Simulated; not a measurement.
**Property card of a Be2Al sheet**

It was reached by relaxing an invented guess, and it needn't be the stable form of this composition.

Theory: DFT PBE, scalar-relativistic, plane waves, PAW. Plane waves to 420 eV, a k mesh through Γ of 12×12×1 on the computed 3-atom cell and Gaussian smearing (0.10 eV); no spin polarisation.

The sheet is periodic along a and b; c holds vacuum.

```
Be Al
1.0
     3.97590    0.00000    0.00000
    -1.98795    3.44323    0.00000
     0.00000    0.00000   25.13410
Be Al
2 1
Direct
  0.33333 0.66667 0.29399
  0.66667 0.33333 0.29399
  0.00000 0.00000 0.29395
```

Formation energies are uncorrected and refer to the elements' standard structures at the same level.

```
Layer group                            : p6/mmm (No. 80)
In-plane cell                          : a = 3.976 Å, b = 3.976 Å, γ = 120.0°
Area per atom                          : 4.56 Å²
Thickness between the outermost nuclei : 0.00 Å
Formation energy                       : +0.68 eV/atom
Band gap over mesh and path            : none (metal or semimetal)
Density of states at the Fermi level   : 0.9 states/eV per cell
Bader charges (e)                      : Be1 0.94, Be2 0.94, Al3 -1.88
```

Levels along Γ–M–K–Γ, in eV from the Fermi level, sorted by energy at each point. Points in fractions of the primitive reciprocal vectors: Γ (0.000 0.000 0.000), M (0.500 0.000 0.000), K (0.333 0.333 0.000).
```
point  k (1/Å, with 2π)  band 1  band 2  band 3  band 4  band 5  band 6
    Γ             0.000   -7.80   -1.87    0.74    0.74    1.64    1.64
    -             0.130   -7.74   -1.81    0.18    0.30    1.98    2.19
    -             0.261   -7.59   -1.62   -0.75   -0.29    2.32    3.13
    -             0.391   -7.34   -1.73   -1.31   -0.81    2.46    3.99
    -             0.521   -6.99   -2.69   -1.22   -0.88    2.48    4.25
    -             0.652   -6.54   -3.57   -1.51   -0.33    2.45    3.11
    -             0.782   -6.05   -4.34   -1.69    0.35    2.08    2.42
    M             0.912   -5.72   -4.76   -1.74    1.12    1.19    2.40
    -             0.988   -5.71   -4.75   -1.85    1.15    1.21    2.54
    -             1.063   -5.66   -4.70   -2.13    1.21    1.27    2.92
    -             1.138   -5.58   -4.63   -2.52    1.31    1.37    3.45
    -             1.213   -5.47   -4.53   -2.95    1.46    1.51    4.03
    -             1.289   -5.34   -4.41   -3.38    1.65    1.69    3.37
    -             1.364   -5.22   -4.25   -3.78    1.87    1.91    2.75
    K             1.439   -5.15   -4.07   -4.07    2.14    2.14    2.18
    -             1.590   -5.51   -3.99   -3.62    1.09    2.80    2.81
    -             1.740   -6.14   -3.40   -3.06    0.19    3.60    3.62
    -             1.891   -6.72   -2.63   -2.40   -0.55    3.94    4.54
    -             2.041   -7.18   -1.75   -1.63   -1.13    3.34    3.93
    -             2.192   -7.52   -1.54   -0.80   -0.79    2.74    3.14
    -             2.342   -7.73   -1.79    0.11    0.14    2.11    2.27
    Γ             2.493   -7.80   -1.87    0.74    0.74    1.64    1.64
```

The last run used a 12×12×1 mesh for its 3-atom cell and Gaussian smearing of 0.10 eV.

One of the runs behind this, the PBE single point (3 atoms in its input), took 2.5 min on one thread of Arm Neoverse V1, with a peak memory of 0.45 GiB. The command was `dft run input.yaml --threads 1 --pin off --max-ram 2048MiB --backend cpu --events-out ev --progress --plain --runs-dir out`. The host was shared, so the time is rough. The program was a development build.
